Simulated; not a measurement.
# NaNbO3: the band gap up the ladder of functionals

An exercise on one series of results from a longer session: the logs are not shown, and one member is left open.

Program: an electronic-structure code. PAW datasets, plane waves. Computed at 0 K without zero-point motion; spin polarisation is off.

### Starting point

The cell was relaxed beforehand with r2SCAN.

The symmetry is Pm-3m (No. 221, cubic); conventional cell a = 3.948 Å, 12.31 Å³ an atom. Near Na stand 12 O at 2.79 Å; near Nb stand 6 O at 1.97 Å; near O stand 2 Nb at 1.97 Å and 4 Na at 2.79 Å.

As a file:

```
Na Nb O
1.0
     3.94840    0.00000    0.00000
     0.00000    3.94840    0.00000
     0.00000    0.00000    3.94840
Na Nb O
1 1 3
Direct
  0.00000 0.00000 0.00000
  0.50000 0.50000 0.50000
  0.50000 0.50000 0.00000
  0.00000 0.50000 0.50000
  0.50000 0.00000 0.50000
```

Set-up of the first run:

File input.yaml:

```yaml
crystal:
  lattice:
    - [3.9483982391, 0.0, 0.0]
    - [0.0, 3.9483982391, 0.0]
    - [0.0, 0.0, 3.9483982391]
  atoms:
    - { symbol: Na, position: [0.0, 0.0, 0.0] }
    - { symbol: Nb, position: [0.5, 0.5, 0.5] }
    - { symbol: O, position: [0.5, 0.5, 0.0] }
    - { symbol: O, position: [0.0, 0.5, 0.5] }
    - { symbol: O, position: [0.5, 0.0, 0.5] }
kpoints:
  mp_grid: { grid: [6, 6, 6] }
  band_path:
    path:
      - [[0.0, 0.0, 0.0], [-1.388223519163e-51, 0.5, 4.626308730083e-70], [0.5, 0.5, -1.625916661031e-35], [0.0, 0.0, 0.0], [0.5, 0.5, 0.5], [-1.388223519163e-51, 0.5, 4.626308730083e-70]]
      - [[0.5, 0.5, 0.5], [0.5, 0.5, -1.625916661031e-35]]
    npoints: 10
hamiltonian:
  xc: pbe
scf:
  occupations: { method: fermi_dirac, width: 0.02 }
  n_extra_bands: 5
output:
  forces: true
  stress: true
  eigenvalues: true
```

Command:

```
$ dft run input.yaml --threads 2 --pin off --max-ram 29491MiB --backend cpu --events-out ev --progress --plain --runs-dir out
```

Steps of the session up to this table: Band structure with PBE; r2SCAN; HSE06 at the same geometry; PBE+SOC; Single point with PBE0; LDA; DDH-PBE0 at the same geometry; Single point with Hartree-Fock.

One of the session's tables, all rows but one given; the rest of the session is left out.

| level | gap (eV) |
| --- | --- |
| PBE | 1.70 |
| r2SCAN | 2.09 |
| HSE06 | 2.96 |
| PBE+SOC | 1.66 |
| PBE0 | ? |
| LDA | 1.61 |
| DDH-PBE0 | 2.99 |
| Hartree-Fock | 11.22 |

**Question.** Estimate the row for PBE0.

**Answer.** gap (eV): 3.70. In the column «gap (eV)» it lies between DDH-PBE0 (2.99) and Hartree-Fock (11.22).

Meshes: PBE 6×6×6, r2SCAN 6×6×6, HSE06 4×4×4, PBE+SOC 6×6×6, PBE0 4×4×4, LDA 6×6×6, DDH-PBE0 4×4×4, Hartree-Fock 4×4×4

Against HSE06, PBE is short by 1.26 eV, at 57 % of it, and r2SCAN 71 %. PBE0 lies 0.75 eV above HSE06, which differs from it by screening the long-range exchange.

Caveats from the session: Warnings in the runs' records: stress scf threshold loose, stress exchange threshold loose.

Time and hardware: 8 timed runs behind this (inputs of 5 atoms) took 1.6 to 87 s of wall time each (median 34 s), on 2 threads of AMD EPYC 7R13 (Zen 3), plus one NVIDIA H100 GPU for 5 of the runs. Of these: LDA single point, 1.6 s on 2 threads; PBE band structure, 1.6 s on 2 threads; r2SCAN single point, 2.5 s on 2 threads; HSE06 single point, 39 s on one NVIDIA H100 GPU, with 2 threads; PBE0 single point, 52 s on one NVIDIA H100 GPU, with 2 threads. The times give a sense of scale, and aren't a controlled comparison. The hosts were shared, and the program was a development build.
